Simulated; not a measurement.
A set of 12 reactions (hydrogen abstraction), with CCSD(T)/CBS values in kJ/mol:

```json
{"reaction": "`[F][GeH]([Cl])[Br]` + `[SiH3]`• → `[F][Ge]([Cl])[Br]`• + SiH₄", "ΔE": "-36.8"}
{"reaction": "`C[O][SnH2][NH2]` + `[SiH3]`• → `C[O][SnH][NH2]`• + SiH₄", "ΔE": "-77.9"}
{"reaction": "`[SiH3]S[SiH2]Cl` + H• → `[SiH2]S[SiH2]Cl`• + H₂", "ΔE": "-59.9"}
{"reaction": "`[Cl][GeH2][Cl]` + `F[C](F)F`• → `[Cl][GeH][Cl]`• + `FC(F)F`", "ΔE": "-106.3"}
{"reaction": "`C[O][MgH]` + Cl• → `C[O][Mg]`• + HCl", "ΔE": "-137.0"}
{"reaction": "`CS[SiH](F)Cl` + F• → `CS[Si](F)Cl`• + H–F", "ΔE": "-177.0"}
{"reaction": "`CS[SiH](F)Cl` + `[OH]`• → `CS[Si](F)Cl`• + H₂O", "ΔE": "-110.6"}
{"reaction": "`C[O][MgH]` + F• → `C[O][Mg]`• + H–F", "ΔE": "-282.4"}
{"reaction": "`[AuH]` + `[CH3]`• → Au• + CH₄", "ΔE": "-152.7"}
{"reaction": "`N[SiH](Cl)Cl` + `[CH3]`• → `[NH][SiH](Cl)Cl`• + CH₄", "ΔE": "35.2"}
{"reaction": "`C[O][AlH][NH2]` + `F[C](F)F`• → `C[O][Al][NH2]`• + `FC(F)F`", "ΔE": "-98.5"}
{"reaction": "H₂S + F• → `[SH]`• + H–F", "ΔE": "-191.5"}
```

Gas-phase electronic energies from the program, PBE0-D4/def2-TZVP geometries. CCSD(T)/CBS is the MP2 limit (def2-TZVPP, def2-QZVPP) plus CCSD(T) − MP2 in def2-TZVPP, frozen cores. Small cases extrapolate CCSD(T) itself. DFT in def2-TZVPP. B3LYP here is the variant with VWN-RPA as its local correlation; programs differ in this. Open shells (•) are unrestricted, without spin–orbit coupling. Spin–orbit coupling would lower the free atoms: a little for Cl, F. def2 core potentials past Kr. Bonds to Au, Br, Ge, Mg, Sn are less sure, by a few kJ/mol each and by 10 to 20 or more in all where they break to atoms, as the def2 sets lack core-valence functions. Scalar relativity is left out up to krypton. Each species was taken in one conformer, which may not be the lowest.

Question: Give the mean, mean absolute and largest difference (level minus CCSD(T)/CBS, kJ/mol) for: PBE-D4, r2SCAN-D4, ωB97M-V, r2SCAN, PBE0, B3LYP, SCS-MP2/def2-TZVPP, CCSD/def2-TZVPP, CCSD(T)/def2-TZVPP, HF/def2-QZVPP, SCS-MP2/def2-QZVPP, HF/CBS(def2), MP2/CBS(def2), CCSD/CBS(def2). (Estimate.)

Answer: the program gave:
```csv
level,mean,mean absolute,largest
PBE-D4,-14.3,14.4,-30.1
r2SCAN-D4,-3.0,9.2,-19.1
ωB97M-V,-0.7,11.7,-29.9
r2SCAN,-3.1,9.3,-18.8
PBE0,-4.5,6.8,-17.6
B3LYP,-5.9,9.7,-23.3
SCS-MP2/def2-TZVPP,-1.5,5.2,-17.8
CCSD/def2-TZVPP,4.5,7.9,20.3
CCSD(T)/def2-TZVPP,1.7,4.5,12.3
HF/def2-QZVPP,33.0,42.4,105.0
SCS-MP2/def2-QZVPP,-2.5,4.6,-11.5
HF/CBS(def2),32.9,42.3,104.8
MP2/CBS(def2),-9.6,14.8,-37.2
CCSD/CBS(def2),2.9,4.0,8.0
```

The largest T1 diagnostic in the set is 0.027, for `[AuH]` (customary mark 0.02).

CCSD(T)/CBS is a level of theory with its own doubt, and the functionals carry their triple-zeta basis error, so these figures describe this set and don't rank the functionals.

Wall times of runs on species here (2 to 11 atoms): PBE-D4/def2-TZVPP single point (30 runs), 0.1 to 7 s each on 2 to 4 threads; r2SCAN-D4/def2-TZVPP single point (30 runs), 0.2 to 12 s each on 2 to 4 threads; CCSD(T)/def2-TZVPP single point (30 runs), 0.1 s to 4.1 min each on 2 to 4 threads, plus one NVIDIA H100 GPU for 6 of the runs; wB97M-V/def2-TZVPP single point (30 runs), 0.15 to 29 s each on 2 to 4 threads; PBE0-D4/def2-TZVP relaxation (30 runs), 0.15 s to 2.1 min each on 2 to 4 threads, plus one NVIDIA H100 GPU for one of the runs; PBE0-D4/def2-TZVP vibrational analysis (27 runs), 0.15 s to 5.4 min each on 2 to 4 threads. They ran on various AMD EPYC and Arm Neoverse processors (where recorded). Some hosts and some GPUs were shared with other jobs. The program was a development build.
